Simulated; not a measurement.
**Cd2HgSe3 and its competing phases**

The calculation used DFT PBE, scalar-relativistic, plane waves, PAW. Settings: cutoff 420 eV, Γ-centred meshes spaced at most about 0.3 Å⁻¹, and about 0.25 Å⁻¹ or finer for metals (2π included), Gaussian smearing. No spin polarisation.

The zero of energy is the elements' standard structures at the same level; no fitted shifts are applied. The references include crystalline Hg.

Temperature and zero-point effects are left out. The k mesh leaves some 4 meV/atom of noise in the energy of each metallic cell. These runs have no spin–orbit coupling, which can matter for Hg. The reference form of Se is held partly by dispersion forces, which this level lacks.

The competitors are the elements and 8 reference phases of this chemical system (from databases or known types: Cd2Hg, CdHg, CdHg2, CdHg3, CdHgSe2, CdSe, CdSe2, HgSe), relaxed at the same level; other known phases may be missing.

The candidate was reached from: Cd and Hg ordered on zinc blende sites.

```
CELL_PARAMETERS angstrom
4.39897 0.00000 0.00000
-2.19949 3.80962 0.00000
0.00000 0.00000 10.75757
ATOMIC_POSITIONS crystal
Cd 0.00000 0.00000 0.00148
Cd 0.66667 0.33333 0.33303
Hg 0.33333 0.66667 0.66613
Se 0.66667 0.33333 0.08312
Se 0.33333 0.66667 0.41445
Se 0.00000 0.00000 0.75179
```

Task: Where does it stand against these competitors?

Result: Too close to call. Its formation energy is -0.492 eV/atom. The lowest competing mixture at this composition is this:

```
phase      space group             source  share of atoms  ΔE_f (eV/atom)
 CdSe  F-43m (No. 216)  Materials Project          0.6667          -0.633
 HgSe  F-43m (No. 216)                COD          0.3333          -0.219
```

The mixture lies at -0.495 eV/atom, and the candidate lies level with it within the noise. The candidate matches no cell in the subsets of the Crystallography Open Database and the Materials Project at hand.
